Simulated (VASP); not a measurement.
The system is CaBeBC.

```
Ca Be B C
1.0
     3.30873    0.00000    0.00000
    -1.65436    2.86544    0.00000
     0.00000    0.00000    5.13044
Ca Be B C
1 1 1 1
Cartesian
  0.0000 1.9103 2.7117
  0.0000 0.0000 5.0213
  1.6544 0.9551 0.7594
  1.6544 0.9551 4.4549
```

The cell was built by a generator and needn't be a form met in nature.

```yaml
Program: VASP 6.6.1
Task: relaxation of cell and atoms
Functional: PBE
Dispersion: TS
Potentials_or_basis: VASP PAW PBE potentials, release 64 (Ca_sv, Be, B, C)
Cutoff: 600 eV
k_mesh: 7 × 7 × 4
Occupations: fermi-dirac, width 0.05 eV
Spin: no spin polarisation
```

At the start: pressure -6.2 GPa; volume 12.16 Å³/atom.

Where does the relaxation end?

Over 11 steps the energy falls by 17.2 meV/atom and the volume is 11.37 Å³/atom (-6.5 %); space group P3m1 (No. 156, to 0.05 Å).

The path:
```csv
step,energy change (eV),largest force (eV/Å),pressure (GPa),volume (Å³)
1,0.0000,0.1113,-6.25,48.64
2,-0.0604,0.7248,1.14,45.38
3,-0.0611,0.6630,0.35,45.69
4,-0.0205,1.7699,-0.32,44.65
5,-0.0687,0.1079,0.05,45.40
6,-0.0686,0.0294,0.08,45.43
7,-0.0686,0.0301,0.08,45.44
8,-0.0687,0.0134,-0.07,45.49
9,-0.0687,0.0116,-0.09,45.49
10,-0.0687,0.0108,-0.09,45.50
11,-0.0687,0.0054,-0.03,45.47
```

Final structure:
```yaml
crystal:
  lattice:
    - [3.23163, 0.00000, 0.00000]
    - [-1.61581, 2.79867, 0.00000]
    - [0.00000, 0.00000, 5.02703]
  atoms:
    - { symbol: Ca, position: [0.33333, 0.66667, 0.52812] }
    - { symbol: Be, position: [0.00000, 0.00000, 0.97901] }
    - { symbol: B, position: [0.66667, 0.33333, 0.15047] }
    - { symbol: C, position: [0.66667, 0.33333, 0.86603] }
```

Caveat: atom-pairwise D2, TS and ULG terms overbind metals; pairwise dispersion overbinds metals, which lowers pressure and volume.

Run time: the VASP run behind this (4 atoms in its input) needed 3 min of wall time on one MPI rank of Intel Xeon Platinum 8488C (Sapphire Rapids). Launch command: `mpirun -np 1 vasp_std > vasp.out`. The host was shared with other jobs.
